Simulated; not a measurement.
# Gd2SO2 (Ce2O2S type): how the settings move a calculation, part 2 of 2

How sensitive is a calculation of Gd2SO2 (Ce2O2S type) to its settings? A reference run comes first, then three runs with altered input.

Reference level DFT PBE+U, scalar-relativistic, plane waves, PAW.

### Step 4. Variant: xc pbesol, lower_state_search left out

The input, input.yaml:

```yaml
crystal:
  lattice:
    - [3.855938693707, -2.873647817421e-11, 1.132250254005e-18]
    - [-1.927969346829, 3.3393408642, -5.661251270024e-19]
    - [1.928496068509e-18, -1.437602883254e-29, 6.657855306239]
  atoms:
    - { symbol: Gd, position: [0.3333333333333, 0.6666666666667, 0.2803056645553], spin: 7.0 }
    - { symbol: Gd, position: [0.6666666666667, 0.3333333333333, 0.7196943360181], spin: -7.0 }
    - { symbol: O, position: [0.3333333333333, 0.6666666666667, 0.6299421349271] }
    - { symbol: O, position: [0.6666666666667, 0.3333333333333, 0.3700578650034] }
    - { symbol: S, position: [-5.500659704953e-26, -8.994185352628e-35, -5.038355906048e-10] }
basis:
  ecutwfc: 420
  ecutrho_ratio: 4
kpoints:
  mp_grid: { grid: [8, 8, 4] }
hamiltonian:
  xc: pbesol
  hubbard: { sites: [{ species: Gd, l: f, u_eff: 6.0 }] }
scf:
  occupations: { method: gaussian, width: 0.05 }
output:
  forces: true
  stress: true
magnetization:
  spin_polarized: true
```

The run is started by

```bash
dft run input.yaml --threads 8 --pin off --max-ram 12288MiB --backend cpu --events-out ev --progress --plain --runs-dir out
```

The log of the run, cut to the lines that bear on the results:

```text
Warning: RAYON_NUM_THREADS=8 ignored (pool sized by the plan → 8); use --threads N
Gd: projections on atomic orbitals take those of the free atom [Kr 4d10] 4f7 5s2 5p6 5d1 6s2, of charge +0.00 (hamiltonian.pseudopotentials.projection_atoms); the dataset's partial waves leave at most 2.5e-4 of an orbital's norm unspanned inside its sphere
O: projections on atomic orbitals take those of the free atom [He] 2s2 2p4, of charge +0.00 (hamiltonian.pseudopotentials.projection_atoms); the dataset's partial waves leave at most 1.9e-8 of an orbital's norm unspanned inside its sphere
S: projections on atomic orbitals take those of the free atom [Ne] 3s2 3p4, of charge +0.00 (hamiltonian.pseudopotentials.projection_atoms); the dataset's partial waves leave at most 1.6e-7 of an orbital's norm unspanned inside its sphere
[...]
Pseudopotentials: kind: paw
[...]
Absolute magnetization: 14.2072 μB (∫|ρ↑−ρ↓|, with the PAW one-centre terms)
Spin contamination: 7.0171 ħ² per cell (⟨S²⟩ above its minimum at these occupations)
Per-site moments (μB) at R_I (Å): [(6.85848562278432, 0.9508247855119245), (-6.858485404725661, 0.9508247859696494), (0.01968229433981518, 0.9508247859696494), (-0.01968196999561811, 0.9508247855119245), (-8.861496363239606e-8, 1.1983049832651287)]
Free energy (F): -20473.037449 eV
[...]
E sigma→0 (E₀):  -20473.037449 eV
Fermi energy:    12.269223 eV
[...]
--- Forces (eV/Å), atoms counted from 1 ---
  atom   1  Gd     0.00000000     0.00000000     0.17670709
  atom   2  Gd    -0.00000000    -0.00000000    -0.17671323
  atom   3  O      0.00000000     0.00000000    -0.02957683
  atom   4  O     -0.00000000    -0.00000000     0.02957613
  atom   5  S     -0.00000000    -0.00000000     0.00000886
[...]
--- Stress (GPa, compression-positive) ---
       -2.645425      -0.000000       0.000000
       -0.000000      -2.645425      -0.000000
        0.000000      -0.000000      -2.605635
  P = ⅓ Tr σ = -2.6322 GPa (-26.322 kbar)
Occupation matrices written to <dir>
```

It took 5.2 s on 8 threads of Arm Neoverse V2, shared host; peak memory 0.65 GiB.

Total energies don't compare across a change of functional; the pressure goes from 2.2 to -2.6 GPa, the gap on the mesh goes from 3.12 to 2.99 eV and the largest force goes from 0.00 to 0.18 eV/Å. The search for lower states changed too.

### Step 5. Changed: hubbard.sites [{species: Gd, l: f, u_eff: 5.0}], hubbard.double_counting fll, occupations.method fermi_dirac, occupations.width 0.2, lower_state_search left out

The input, input.yaml:

```yaml
crystal:
  lattice:
    - [3.855938693707, -2.873647817421e-11, 1.132250254005e-18]
    - [-1.927969346829, 3.3393408642, -5.661251270024e-19]
    - [1.928496068509e-18, -1.437602883254e-29, 6.657855306239]
  atoms:
    - { symbol: Gd, position: [0.3333333333333, 0.6666666666667, 0.2803056645553], spin: 7.0 }
    - { symbol: Gd, position: [0.6666666666667, 0.3333333333333, 0.7196943360181], spin: -7.0 }
    - { symbol: O, position: [0.3333333333333, 0.6666666666667, 0.6299421349271] }
    - { symbol: O, position: [0.6666666666667, 0.3333333333333, 0.3700578650034] }
    - { symbol: S, position: [-5.500659704953e-26, -8.994185352628e-35, -5.038355906048e-10] }
basis:
  ecutwfc: 420
  ecutrho_ratio: 4
kpoints:
  mp_grid: { grid: [8, 8, 4] }
hamiltonian:
  xc: pbe
  hubbard: { sites: [{ species: Gd, l: f, u_eff: 5.0 }], double_counting: fll }
scf:
  occupations: { method: fermi_dirac, width: 0.2 }
output:
  forces: true
  stress: true
magnetization:
  spin_polarized: true
```

The run is started by

```bash
dft run input.yaml --threads 8 --pin off --max-ram 12288MiB --backend cpu --events-out ev --progress --plain --runs-dir out
```

The log of the run, cut to the lines that bear on the results:

```text
Warning: RAYON_NUM_THREADS=8 ignored (pool sized by the plan → 8); use --threads N
Gd: projections on atomic orbitals take those of the free atom [Kr 4d10] 4f7 5s2 5p6 5d1 6s2, of charge +0.00 (hamiltonian.pseudopotentials.projection_atoms); the dataset's partial waves leave at most 2.5e-4 of an orbital's norm unspanned inside its sphere
O: projections on atomic orbitals take those of the free atom [He] 2s2 2p4, of charge +0.00 (hamiltonian.pseudopotentials.projection_atoms); the dataset's partial waves leave at most 1.9e-8 of an orbital's norm unspanned inside its sphere
S: projections on atomic orbitals take those of the free atom [Ne] 3s2 3p4, of charge +0.00 (hamiltonian.pseudopotentials.projection_atoms); the dataset's partial waves leave at most 1.6e-7 of an orbital's norm unspanned inside its sphere
band count auto-derived: 42 (N_el = 54.0; filled up to band 27; 41 by the electrons, moments and atoms)
[...]
Spin contamination: 7.0166 ħ² per cell (⟨S²⟩ above its minimum at these occupations)
Per-site moments (μB) at R_I (Å): [(6.85363144141497, 0.9508247855119245), (-6.853632417822656, 0.9508247859696494), (0.017728821726563662, 0.9508247859696494), (-0.01772986043691108, 0.9508247855119245), (4.1350942476854786e-7, 1.1983049832651287)]
Free energy (F): -20711.716303 eV
[...]
E sigma→0 (E₀):  -20711.716096 eV
Entropy (-TS):   -0.000414 eV (-0.083 meV/atom)
Fermi energy:    12.462791 eV
[...]
--- Forces (eV/Å), atoms counted from 1 ---
  atom   1  Gd     0.00000000     0.00000000     0.00994155
  atom   2  Gd    -0.00000000    -0.00000000    -0.00992139
  atom   3  O      0.00000000     0.00000000    -0.00250333
  atom   4  O      0.00000000    -0.00000000     0.00250262
  atom   5  S      0.00000000     0.00000000    -0.00003392
[...]
--- Stress (GPa, compression-positive) ---
        2.035087      -0.000000       0.000000
       -0.000000       2.035087      -0.000000
        0.000000      -0.000000       2.093805
  P = ⅓ Tr σ = 2.0547 GPa (20.547 kbar)
Occupation matrices written to <dir>
```

It took 5.4 s on 8 threads of Arm Neoverse V2, shared host; peak memory 0.65 GiB.

Changing the Hubbard U, smearing and search for lower states moves the energy by -10.6 meV/atom (σ→0 values). The U term adds an energy of its own, so the shift says nothing about which run is better.

### Step 6. All runs together

What follows sums up all 2 parts.

| run | ending | energy change | pressure (GPa) | gap (eV) | abs. moment (μB) | force (eV/Å) | cycles | time |
| --- | --- | --- | --- | --- | --- | --- | --- | --- |
| reference | converged | 0 | 2.2 | 3.12 | 14.21 | 0.00 | - | 21 s |
| 1: mp_grid.grid [3, 3, 1], n_extra_bands 16, lower_state_search left out | converged | -25.7 meV/atom | 1.7 | 3.19 | 14.21 | 0.19 | 11 | 1.3 s |
| 2: xc pbesol, lower_state_search left out | converged | not comparable | -2.6 | 2.99 | 14.21 | 0.18 | 12 | 5.2 s |
| 3: hubbard.sites [{species: Gd, l: f, u_eff: 5.0}], hubbard.double_counting fll, occupations.method fermi_dirac, occupations.width 0.2, lower_state_search left out | converged | -10.6 meV/atom (σ→0) (U changed: no physical gain or loss) | 2.1 | 3.12 | 14.19 | 0.01 | 11 | 5.4 s |

Times don't compare one to one where runs were asked for different outputs or read a saved state (see the inputs); cycles may leave out searches for a lower state.

What this shows: «mp_grid.grid [3, 3, 1], n_extra_bands 16, lower_state_search left out» moves the energy by -25.7 meV/atom. A changed U is a change of model: its shifts are not errors of convergence. Of the variants the dearest is «hubbard.sites [{species: Gd, l: f, u_eff: 5.0}], hubbard.double_counting fll, occupations.method fermi_dirac, occupations.width 0.2, lower_state_search left out» (5.4 s), the cheapest «mp_grid.grid [3, 3, 1], n_extra_bands 16, lower_state_search left out» (1.3 s), on a shared host. The gap of the reference lacks spin-orbit coupling, though the cell holds Gd.
